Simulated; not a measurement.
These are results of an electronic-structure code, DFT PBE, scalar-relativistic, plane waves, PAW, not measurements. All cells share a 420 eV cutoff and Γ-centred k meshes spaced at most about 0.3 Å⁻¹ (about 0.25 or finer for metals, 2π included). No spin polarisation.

Each guess is relaxed in cell and atoms at zero pressure, on a coarse mesh first where it starts far from rest and then on a converged one. The steps can't lower the symmetry of the start, but it can rise. Energies are static (0 K, no zero-point motion).

Two unrelaxed guesses for Os4C:

Guess 1.

```cif
data_structure
_symmetry_space_group_name_H-M 'Im-3m'
_symmetry_Int_Tables_number 229
_cell_length_a 5.1781
_cell_length_b 5.1781
_cell_length_c 5.1781
_cell_angle_alpha 90.000
_cell_angle_beta 90.000
_cell_angle_gamma 90.000
_cell_volume 138.84
loop_
_atom_site_label
_atom_site_type_symbol
_atom_site_symmetry_multiplicity
_atom_site_Wyckoff_symbol
_atom_site_fract_x
_atom_site_fract_y
_atom_site_fract_z
_atom_site_occupancy
Os1 Os 8 c 0.25000 0.25000 0.25000 1
C1 C 2 a 0.00000 0.00000 0.00000 1
```

Guess 2.

```cif
data_structure
_symmetry_space_group_name_H-M 'Im-3m'
_symmetry_Int_Tables_number 229
_cell_length_a 5.2200
_cell_length_b 5.2200
_cell_length_c 5.2200
_cell_angle_alpha 90.000
_cell_angle_beta 90.000
_cell_angle_gamma 90.000
_cell_volume 142.24
loop_
_atom_site_label
_atom_site_type_symbol
_atom_site_symmetry_multiplicity
_atom_site_Wyckoff_symbol
_atom_site_fract_x
_atom_site_fract_y
_atom_site_fract_z
_atom_site_occupancy
Os1 Os 8 c 0.25000 0.25000 0.25000 1
C1 C 2 a 0.00000 0.00000 0.00000 1
```

Question: Do they relax into the same structure? If not, which is lower?

Answer: Yes. Both fall into one structure. Guess 1: Im-3m at 13.9 Å³/atom → Im-3m at 14.1 Å³/atom; Guess 2: Im-3m at 14.2 Å³/atom → Im-3m at 14.1 Å³/atom. Conventional cell: a = 5.205 Å. Os has 2 C at 2.25 Å and 6 Os at 2.60 Å; C is surrounded by 8 Os at 2.25 Å.

```cif
data_structure
_symmetry_space_group_name_H-M 'Im-3m'
_symmetry_Int_Tables_number 229
_cell_length_a 5.2055
_cell_length_b 5.2055
_cell_length_c 5.2055
_cell_angle_alpha 90.000
_cell_angle_beta 90.000
_cell_angle_gamma 90.000
_cell_volume 141.05
loop_
_atom_site_label
_atom_site_type_symbol
_atom_site_symmetry_multiplicity
_atom_site_Wyckoff_symbol
_atom_site_fract_x
_atom_site_fract_y
_atom_site_fract_z
_atom_site_occupancy
Os1 Os 8 c 0.25000 0.25000 0.25000 1
C1 C 2 a 0.00000 0.00000 0.00000 1
```

Ends held by symmetry can be saddle points. This end isn't the lowest form computed: that has space group P4mm (No. 99) and lies 0.75 eV/atom below it. Even the lowest of the cells shown lies +1.38 eV/atom against the elements. These runs have no spin–orbit coupling, which can matter for Os. Some structure types and database cells were kept out of the candidates from the start, so a known form may be missing.
